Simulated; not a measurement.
**Ga2AsN: zone-centre modes under pressure**

Ga2AsN, R3m, a = 3.631 Å, c = 18.280 Å. The structure is a made-up candidate, not known to be the stable one. The program: PBE, PAW, 420 eV, Γ-centred 12×12×12 mesh on 4 atoms, Fermi-Dirac smearing 0.15 eV; no spin polarisation. Cell and atoms are relaxed at each pressure with the symmetry kept; optical modes at Γ by linear response, in cm⁻¹, matched by rank (the highest 3 distinct ones).

| P (GPa) | V (Å³/atom) | ω1 | ω2 | ω3 |
| --- | --- | --- | --- | --- |
| 0 | 17.394 | 263.9 | 315.7 | 533.9 |
| 8 | 16.063 | 292.2 | 377.7 | 571.3 |
| 25 | 14.296 | ? | ? | ? |

**Question.** Get each mode's Grüneisen parameter γ = −d ln ω/d ln V from the other rows and predict the missing frequencies.

**Answer.** ln(V/V0) = 0.0000, -0.0796, -0.1961; a line through ln(ω/ω0) of the 2 known rows gives ω1: γ = 1.280, predicted 339.2, computed 332.7; ω2: γ = 2.253, predicted 491.1, computed 489.2; ω3: γ = 0.851, predicted 630.8, computed 628.4. The worst miss is 2.0 %: γ isn't constant over this range. In a metal these frequencies hang on the mesh and smearing.

Time and hardware: 3 timed runs behind this (PBE phonon) took 10 to 14 min of wall time each, on 2 threads of Intel Xeon Platinum 8488C (Sapphire Rapids) or virtual AMD Turin (Zen 5). The hosts were shared, and the program was a development build.
